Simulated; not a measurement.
System: CsTiCl₃ (parent space group No. 194, strained and rattled), 10 atoms in the cell.

```
Cs Ti Cl
1.0
    -0.01500   -0.02240    5.94232
     7.57781   -0.01509   -0.01874
    -3.80197    6.35416   -0.01487
Cs Ti Cl
2 2 6
Direct
  0.91548 0.20925 0.89358
  0.43048 0.88794 0.21556
  0.18571 0.56493 0.56370
  0.66865 0.56139 0.57561
  0.42213 0.38951 0.23524
  0.92230 0.71805 0.40545
  0.92119 0.23638 0.39107
  0.43521 0.88139 0.72718
  0.92740 0.72254 0.87573
  0.41913 0.38975 0.71727
```

Level of theory: development build, PBE, plane waves, PAW datasets (generated soft set 1).

Cutoff 420 eV; k-mesh 2×2×2 Γ-centred; Fermi–Dirac smearing of 0.15 eV; no spin polarisation; no spin–orbit coupling.

As given, the pressure is -0.69 GPa.

```
atom  Fx (eV/Å)  Fy (eV/Å)  Fz (eV/Å)
 Cs1      0.147     -0.002      0.059
 Cs2     -0.047      0.121     -0.032
 Ti3     -0.230     -0.269      0.693
 Ti4     -0.037     -0.715     -0.887
 Cl5      0.087      0.371      0.051
 Cl6     -0.328      0.125      0.044
 Cl7      0.389      0.358      0.030
 Cl8     -0.154     -0.123     -0.131
 Cl9     -0.117      0.200      0.160
Cl10      0.290     -0.065      0.014
```

Problem. The cell is scaled to 98 % of its volume at fixed fractional coordinates. What happens?

Solution. The pressure increases by 0.65 GPa to -0.04 GPa, a clamped-ion bulk modulus of about 32 GPa at this volume, and the free energy changes by -1.3 meV/atom.

| atom | Fx (eV/Å) | Fy (eV/Å) | Fz (eV/Å) |
| --- | --- | --- | --- |
| Cs1 | 0.164 | -0.006 | 0.065 |
| Cs2 | -0.054 | 0.129 | -0.035 |
| Ti3 | -0.241 | -0.278 | 0.704 |
| Ti4 | -0.045 | -0.756 | -0.916 |
| Cl5 | 0.090 | 0.262 | 0.061 |
| Cl6 | -0.242 | 0.066 | 0.038 |
| Cl7 | 0.309 | 0.318 | 0.037 |
| Cl8 | -0.043 | -0.071 | -0.139 |
| Cl9 | -0.124 | 0.347 | 0.179 |
| Cl10 | 0.186 | -0.011 | 0.006 |

The stress includes the program's correction for the finite plane-wave basis.

The k-mesh is coarse, so these values belong to this mesh and can lie far from the converged ones. Spin polarisation is left out, and a magnetic state may lie lower.
